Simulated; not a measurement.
**CeSiO₄ in the zircon structure**

Level of theory: DFT, r²SCAN, scalar-relativistic, no spin polarisation; plane waves to 500 eV with PAW datasets, Γ-centred 4×4×4 mesh, 0.05 eV Gaussian smearing. The datasets are the program's generated set soft_2.

```
Si Ce O
1.0
    -3.49710    3.49710    3.11773
     3.49710   -3.49710    3.11773
     3.49710    3.49710   -3.11773
Si Ce O
2 2 8
Direct
  0.50000 0.50000 0.00000
  0.25000 0.75000 0.50000
  0.75000 0.25000 0.50000
  0.00000 0.00000 0.00000
  0.15289 0.33167 0.82122
  0.59711 0.91833 0.67878
  0.23955 0.91833 0.32122
  0.51045 0.33167 0.17878
  0.66833 0.84711 0.17878
  0.08167 0.76045 0.67878
  0.08167 0.40289 0.32122
  0.66833 0.48955 0.82122
```

The start was a prototype's sites filled with these elements; the Crystallography Open Database holds the compound in this structure.

Elastic constants come from the stress of slightly strained cells with relaxed atoms, in GPa, Voigt order xx, yy, zz, yz, xz, xy in the Cartesian frame of the vectors above.

Task: Give the elastic tensor.

Result: 
```
290  51 124   0   0   0
 51 290 124   0   0   0
124 124 371   0   0   0
  0   0   0  66   0   0
  0   0   0   0  66   0
  0   0   0   0   0  20
```

Task: Is the crystal mechanically stable, and what are its polycrystalline moduli?

Result: Stable against homogeneous strain: the smallest eigenvalue of the tensor is 19.5 GPa. Hill averages: K = 168 GPa, G = 62 GPa, E = 165 GPa, ν = 0.34.

The equation of state, an independent route, gives B0 = 162 GPa; its match is the Reuss value, 163 GPa, which holds for uniform pressure.

It ran for 5.8 min on 4 threads of Arm Neoverse V1, on a shared host, peak memory 1.2 GiB.

No spin–orbit coupling, a notable omission for heavy elements.
